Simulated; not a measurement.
# Polymorphs of BiSb₃O₂

Theory: DFT PBE, scalar-relativistic, plane waves, PAW. All cells share a 420 eV cutoff and Γ-centred k meshes spaced at most about 0.3 Å⁻¹ (about 0.25 or finer for metals, 2π included). No spin polarisation.

The zero of energy is the elements' standard structures at the same level (O₂ as a molecule); no fitted shifts are applied.

All energies are static (0 K, no zero-point motion). The comparison covers the computed candidates alone. For metals, differences of a few meV/atom aren't resolved. No dispersion correction is applied, so the spacing and binding between layers, chains or molecules are poorly described (P4/mmm at 34.9 Å³/atom), and this can change margins and order among such cells. These runs have no spin–orbit coupling, which can matter for Bi and Sb.

Invented guesses were relaxed alike, and ends that match in structure were merged. ΔE counts from the first row. Coordination counts O atoms around Bi and Sb (those within 1.25 times the shortest such distance or 1.15 times the sum of covalent radii; a plus sign parts nearer from farther groups; the shortest distance is added where it is long for a bond; a slash parts the counts of unlike sites). The ends were matched against large subsets of the Crystallography Open Database and the Materials Project, so a missing match doesn't prove that a structure is unreported.

| # | reached from | type and space group | atoms | Å³/atom | coordination | ΔE (meV/atom) | gap on mesh (eV) | in databases |
| --- | --- | --- | --- | --- | --- | --- | --- | --- |
| 1 | NaSn2Pd3 type (P6mm), changed on relaxing | P6/mmm (No. 191) | 6 | 25.0 | Bi 6+12 from 4.3 Å, Sb 2 | 0 | 0.00 | no match |
| 2 | Er2Mg3Ru type (P4/mmm) | P4/mmm (No. 123) | 6 | 20.4 | Bi 8 from 2.6 Å, Sb 4 from 3.1 Å/2+8 from 4.9 Å | 279 | 0.00 | no match |
| 3 | CsAu3S2 type (P-3m1) | P-3m1 (No. 164) | 6 | 21.8 | Bi 6 from 3.8 Å, Sb 2 | 281 | 0.00 | no match |
| 4 | CeB2Rh3 type (P6/mmm) | P6/mmm (No. 191) | 6 | 20.9 | Bi 6 from 3.7 Å, Sb 4 from 2.5 Å | 292 | 0.00 | no match |
| 5 | random cell | P4/mmm (No. 123) | 6 | 34.9 | Bi 2, Sb 4 from 3.1 Å/8 from 4.2 Å | 947 | 0.00 | no match |
| 6 | random cell | Fd-3m (No. 227) | 12 | 37.8 | Bi 12 from 5.1 Å, Sb 4 from 2.6 Å/6 from 4.3 Å | 1506 | 0.00 | no match |

The lowest: Space group P6/mmm (No. 191), hexagonal, a = 7.400 Å, c = 3.162 Å. Sb is surrounded by 2 O at 2.14 Å; Bi is surrounded by 2 Bi at 3.16 Å; O has 3 Sb at 2.14 Å. Its energy over the elements is −0.34 eV/atom. Whether it is stable depends on the other phases of the system, which aren't compared here. An observed structure of this formula, if there is one, may be missing.

```cif
data_structure
_symmetry_space_group_name_H-M 'P6/mmm'
_symmetry_Int_Tables_number 191
_cell_length_a 7.3998
_cell_length_b 7.3998
_cell_length_c 3.1619
_cell_angle_alpha 90.000
_cell_angle_beta 90.000
_cell_angle_gamma 120.000
_cell_volume 149.94
loop_
_atom_site_label
_atom_site_type_symbol
_atom_site_symmetry_multiplicity
_atom_site_Wyckoff_symbol
_atom_site_fract_x
_atom_site_fract_y
_atom_site_fract_z
_atom_site_occupancy
Sb1 Sb 3 g 0.00000 0.50000 0.50000 1
Bi1 Bi 1 b 0.00000 0.00000 0.50000 1
O1 O 2 d 0.66667 0.33333 0.50000 1
```

The second: Space group P4/mmm (No. 123), tetragonal, a = 3.129 Å, c = 12.479 Å. Sb on a site of symmetry 4mm has 4 Sb at 3.13 Å, 4 O at 3.14 Å, 4 Sb at 3.49 Å and 1 Bi at 3.54 Å; around Sb on a site of symmetry 4/mmm lie 4 Sb at 3.13 Å and 8 Sb at 3.49 Å; Bi has 8 O at 2.58 Å, 4 Bi at 3.13 Å and 2 Sb at 3.54 Å; O is surrounded by 4 Bi at 2.58 Å, 1 O at 2.64 Å, 4 O at 3.13 Å and 4 Sb at 3.14 Å. Counting O atoms around Bi and Sb, the first has Bi 6+12 from 4.3 Å, Sb 2 and the second has Bi 8 from 2.6 Å, Sb 4 from 3.1 Å/2+8 from 4.9 Å. Cells relaxed within their symmetry can be saddle points.

```
CELL_PARAMETERS angstrom
3.12920 0.00000 0.00000
0.00000 3.12920 0.00000
0.00000 0.00000 12.47948
ATOMIC_POSITIONS crystal
Sb 0.00000 0.00000 0.71630
Sb 0.00000 0.00000 0.28370
Sb 0.50000 0.50000 0.50000
Bi 0.00000 0.00000 0.00000
O 0.50000 0.50000 0.89435
O 0.50000 0.50000 0.10565
```

Some candidate types were left out of the draw beforehand, so a known form may be missing.
